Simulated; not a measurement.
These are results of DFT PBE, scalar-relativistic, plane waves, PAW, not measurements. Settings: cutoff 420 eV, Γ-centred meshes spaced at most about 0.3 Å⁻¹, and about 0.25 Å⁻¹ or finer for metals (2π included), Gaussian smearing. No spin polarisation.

Temperature and zero-point effects are left out.

Two forms of NbHg3Sb4 were relaxed alike.

A.

```
CELL_PARAMETERS angstrom
6.51943 0.00000 0.00000
0.00000 6.51943 0.00000
0.00000 0.00000 6.51943
ATOMIC_POSITIONS crystal
Nb 0.00000 0.00000 0.00000
Hg 0.50000 0.00000 0.00000
Hg 0.00000 0.50000 0.00000
Hg 0.00000 0.00000 0.50000
Sb 0.25010 0.25010 0.25010
Sb 0.74991 0.74991 0.25010
Sb 0.74991 0.25010 0.74991
Sb 0.25010 0.74991 0.74991
```

B.

```
CELL_PARAMETERS angstrom
3.69566 0.00000 0.00000
0.00000 3.69566 0.00000
0.00000 0.00000 14.42172
ATOMIC_POSITIONS crystal
Nb 0.00000 0.00000 0.00000
Hg 0.00000 0.00000 0.23417
Hg 0.00000 0.00000 0.50000
Hg 0.00000 0.00000 0.76584
Sb 0.50000 0.50000 0.10227
Sb 0.50000 0.50000 0.36309
Sb 0.50000 0.50000 0.63691
Sb 0.50000 0.50000 0.89773
```

Task: Which would you expect to be lower, and how large is the difference?

Result: B is lower, by 63 meV/atom. A has space group P-43m (No. 215), 34.6 Å³/atom and no gap on its mesh; B has Nb and Hg ordered on caesium chloride sites, space group P4/mmm (No. 123), 24.6 Å³/atom and no gap. Counting Sb atoms around Hg and Nb (those within 1.25 times the shortest such distance or 1.15 times the sum of covalent radii; the shortest distance is added where it is long for a bond; a slash parts the counts of unlike sites), A has Nb 4, Hg 4 and B has Nb 8, Hg 8 from 3.2 Å/8 from 3.3 Å. B holds Sb–Sb pairs (shortest 2.95 Å); in A the shortest Sb–Sb distance is 4.61 Å. The denser one is the lower, and pressure would at first widen the difference. Even the lower one lies +0.12 eV/atom against the reference forms of the elements (uncorrected), so neither is stable at this level. In A, around Nb lie 4 Sb at 2.82 Å and 6 Hg at 3.26 Å; Hg has 4 Sb at 2.82 Å and 2 Nb at 3.26 Å; around Sb lie 3 Hg at 2.82 Å and 1 Nb at 2.82 Å. In B, Nb has 8 Sb at 3.00 Å, 2 Hg at 3.38 Å and 4 Nb at 3.70 Å; Hg on a site of symmetry 4mm is surrounded by 8 Sb at 3.21–3.23 Å, 1 Nb at 3.38 Å and 5 Hg at 3.70–3.83 Å; Sb on its first site is surrounded by 1 Sb at 2.95 Å, 4 Nb at 3.00 Å, 4 Hg at 3.23 Å and 5 Sb at 3.70–3.76 Å; 2 more sites not described. Both come from invented guesses. The lowest form computed isn't among them: it has space group P4/mmm (No. 123), 30.3 Å³/atom and lies 7 meV/atom below the best shown.

Spin–orbit coupling, which can matter for Hg and Sb, is left out. Cells relaxed within their symmetry can be saddle points. Some structure types and database cells were kept out of the candidates from the start, so a known form may be missing.
